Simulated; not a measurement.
Method: DFT PBE, scalar-relativistic, plane waves, PAW. Settings: cutoff 420 eV, Γ-centred meshes spaced at most about 0.3 Å⁻¹, and about 0.25 Å⁻¹ or finer for metals (2π included), Gaussian smearing. Collinear spin in cells that started with moments and kept them past the coarse steps, no spin elsewhere.

These are static total energies at zero pressure. All come from trial cells, and lower structures may exist.

Question: These unrelaxed guesses for Al3CrN4 are each relaxed within their symmetry. Order them by the energy at which they end, lowest first.
A.

```
Al Cr N
1.0
    -2.31823    2.31823    4.63647
     2.31823   -2.31823    4.63647
     2.31823    2.31823   -4.63647
Al Cr N
3 1 4
Direct
  0.25000 0.75000 0.50000
  0.75000 0.25000 0.50000
  0.50000 0.50000 0.00000
  0.00000 0.00000 0.00000
  0.00000 0.50000 0.50000
  0.75000 0.75000 0.00000
  0.50000 0.00000 0.50000
  0.25000 0.25000 0.00000
```

B.

```
Al Cr N
1.0
     4.63647    0.00000    0.00000
     0.00000    4.63647    0.00000
     0.00000    0.00000    4.63647
Al Cr N
3 1 4
Direct
  0.00000 0.50000 0.50000
  0.50000 0.00000 0.50000
  0.50000 0.50000 0.00000
  0.00000 0.00000 0.00000
  0.25000 0.25000 0.75000
  0.25000 0.75000 0.25000
  0.75000 0.25000 0.25000
  0.75000 0.75000 0.75000
```

Answer: A (ends in I4/mmm, 0 meV/atom), B (ends in P-43m, 17 meV/atom).

The magnetic state reached may not be the lowest. Cells relaxed within their symmetry can be saddle points. Some types were kept out of the candidates beforehand, so the set may lack a known form.

Timing: of two of the runs behind this (PBE cell relaxation; inputs of 8 atoms), the shorter took 84 s of wall time and the longer 2.4 min, on one thread of Intel Xeon Platinum 8259CL (Skylake/Cascade Lake). Launch command: `dft run input.yaml --threads 1 --pin off --max-ram 2560MiB --backend cpu --events-out ev --progress --plain --runs-dir out`. The hosts were shared with other jobs. The program was a development build.
